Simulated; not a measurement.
**Relaxing magnesium (fcc)**

Computed with DFT, revPBE, plane waves (420 eV) with PAW, scalar-relativistic. (PAW data from PBE, frozen cores regenerated.)

k-point mesh 12×12×12, Fermi-Dirac smearing 0.1 eV, no spin polarisation. Cell and atoms relax.

Starting structure:

```yaml
crystal:
  lattice:
    - [0.0, 2.2649029606, 2.2649029606]
    - [2.2649029606, 0.0, 2.2649029606]
    - [2.2649029606, 2.2649029606, 0.0]
  atoms:
    - { symbol: Mg, position: [0.0, 0.0, 0.0] }
hamiltonian:
  xc: revpbe
  pseudopotentials:
    kind: paw
    paw:
      Mg: "pseudopotentials/Mg.paw"
basis:
  ecutwfc: 420
  fft_grid_basis: typed
kpoints:
  mp_grid: { grid: [12, 12, 12], shift: [0, 0, 0] }
magnetization:
  spin_polarized: false
scf:
  occupations: { method: fermi_dirac, width: 0.1 }
relax:
  max_steps: 60
  f_tol: 0.01
  cell: {}
```

Question: The pressure at the start is 0.8 GPa. By how much does the volume change?

Answer: From 23.24 to 23.75 Å³ per atom, 2.2 %. The final cell has a = 4.563 Å.

Question: How much energy does the relaxation gain?

Answer: 1.2 meV per atom.

Path of the relaxation (the plane waves are chosen anew near the end, which can shift the energy a little):

```json
{"step": "0", "E − E(final) (meV/atom)": "1.21", "V (Å³/atom)": "23.237", "P (GPa)": "0.77", "max force (eV/Å)": "0.000"}
{"step": "1", "E − E(final) (meV/atom)": "0.10", "V (Å³/atom)": "23.610", "P (GPa)": "0.20", "max force (eV/Å)": "0.000"}
{"step": "2", "E − E(final) (meV/atom)": "0.01", "V (Å³/atom)": "23.748", "P (GPa)": "0.01", "max force (eV/Å)": "0.000"}
{"step": "3", "E − E(final) (meV/atom)": "0.00", "V (Å³/atom)": "23.748", "P (GPa)": "0.01", "max force (eV/Å)": "0.000"}
```

Run time: the revPBE relaxation behind this took 3.3 s of wall time on 2 threads (processor not recorded). The program was a development build.
